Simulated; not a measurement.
Runs of the program on WC. The structure is orthorhombic, space group Cmmm (No. 65). Conventional cell: a = 3.281 Å, b = 4.236 Å, c = 4.309 Å, α = 90.00°, β = 90.00°, γ = 90.00°. W (site symmetry mmm) is surrounded by 4 W at 2.68 Å and 8 C at 2.71 to 3.02 Å. Around C (site symmetry mmm) lie 4 C at 2.68 Å and 8 W at 2.71 to 3.02 Å. The cell was built by a generator and needn't be a form met in nature.

```tsv
task	level	cell	smearing	gap on the mesh (eV)	pressure (GPa)	relaxed volume (Å³/atom)
relaxation of cell and atoms	PBE+D4	relaxed	fermi-dirac 0.05 eV	none	0.0	11.40
single point	PBE	as given	gaussian 0.025 eV	none	-32.1	-
relaxation of cell and atoms	PBE+D3(BJ)	relaxed	fermi-dirac 0.05 eV	none	0.0	(a)
single point	PBE	as given	gaussian 0.028 eV	none	-32.1	-
single point	PBE	as given	gaussian 0.026 eV	none	-32.1	-
single point	PBE	as given	gaussian 0.027 eV	none	-32.1	-
```

Alike in all rows: potentials or basis built-in PAW; no spin polarisation; k mesh 10 × 10 × 6; cutoff (eV) 420.

Q: Fill in the values left out.

A: (a) 11.39.

Caveats: the pressure on the cell as given is tens of GPa (some runs); the volume moved by over 15 % (some runs); the plane-wave basis is chosen anew once the cell has moved, so the energies of steps on either side of that aren't comparable (some runs); pairwise dispersion overbinds metals, which lowers pressure and volume (some runs).

A k mesh can miss the band edges, and the runs leave out spin-orbit coupling on W.

A gap of «none» marks a metal or a gap under the smearing width.

Wall times with 2 atoms in the input: PBE single point (4 runs), 1.1 s each; PBE+D3(BJ) cell relaxation, 22 s; PBE+D4 cell relaxation, 23 s. They ran on 2 threads of Arm Neoverse V2. Launch command: `dft run input.yaml --threads 2 --pin off --max-ram 5632MiB --backend cpu --events-out ev --progress --plain --runs-dir out`. This isn't a like-for-like benchmark. The hosts were shared, and the program was a development build.
